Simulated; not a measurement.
# RhSb (zincblende): a single-point run

Wanted: a converged single-point run for RhSb (zincblende), and a check of what comes out. The structure is shown as the input types it.

Program: an electronic-structure code. Level of theory: DFT PBE, scalar-relativistic, plane waves, PAW. These are calculated values, not measurements.

2 further runs of the same task are left out: 1 that didn't finish, 1 set aside as unsound or not needed. Runs told in other sessions of the task aren't counted.

### 1 The starting structure

Symmetry: F-43m, No. 216, cubic system. Conventional cell: a = 11.158 Å, b = 11.158 Å, c = 11.158 Å, α = 90.00°, β = 90.00°, γ = 90.00°.

Structure file:

```
Rh Sb
1.0
     0.00000    5.57882    5.57882
     5.57882    0.00000    5.57882
     5.57882    5.57882    0.00000
Rh Sb
1 1
Direct
  0.00000 0.00000 0.00000
  0.25000 0.25000 0.25000
```

### 2 Running it

input.yaml reads:

```yaml
crystal:
  lattice:
    - [0.0, 5.57882261, 5.57882261]
    - [5.57882261, 0.0, 5.57882261]
    - [5.57882261, 5.57882261, 0.0]
  atoms:
    - { symbol: Rh, position: [0.0, 0.0, 0.0] }
    - { symbol: Sb, position: [0.25, 0.25, 0.25] }
basis:
  ecutwfc: 420
  ecutrho_ratio: 4
kpoints:
  mp_grid: { grid: [12, 12, 12] }
hamiltonian:
  xc: pbe
scf:
  occupations: { method: gaussian, width: 0.05 }
  max_iter: 75
output:
  forces: true
  stress: true
```

Launch:

```bash
$ dft run input.yaml --threads 2 --pin off --max-ram 2662MiB --backend cpu --events-out ev --progress --plain --runs-dir out
```

Q: Will this input give a usable result? If not, why, and what should change?

The run converged and reported no error. That alone doesn't make the input a sound one.

The structure is inflated by the factor 1.89 between bohr and ångström. The shortest distance in the input is 4.83 Å, between atoms 1 (Rh) and 2 (Sb).

Remedy: convert the lengths to the unit that the input reads.

Of two timed runs behind this (inputs of 2 atoms), the shorter needed 2.5 s of wall time and the longer 16 s, on 2 threads of Arm Neoverse V2. Of these: PBE single point, 2.5 s. The hosts were shared, and the program was a development build.
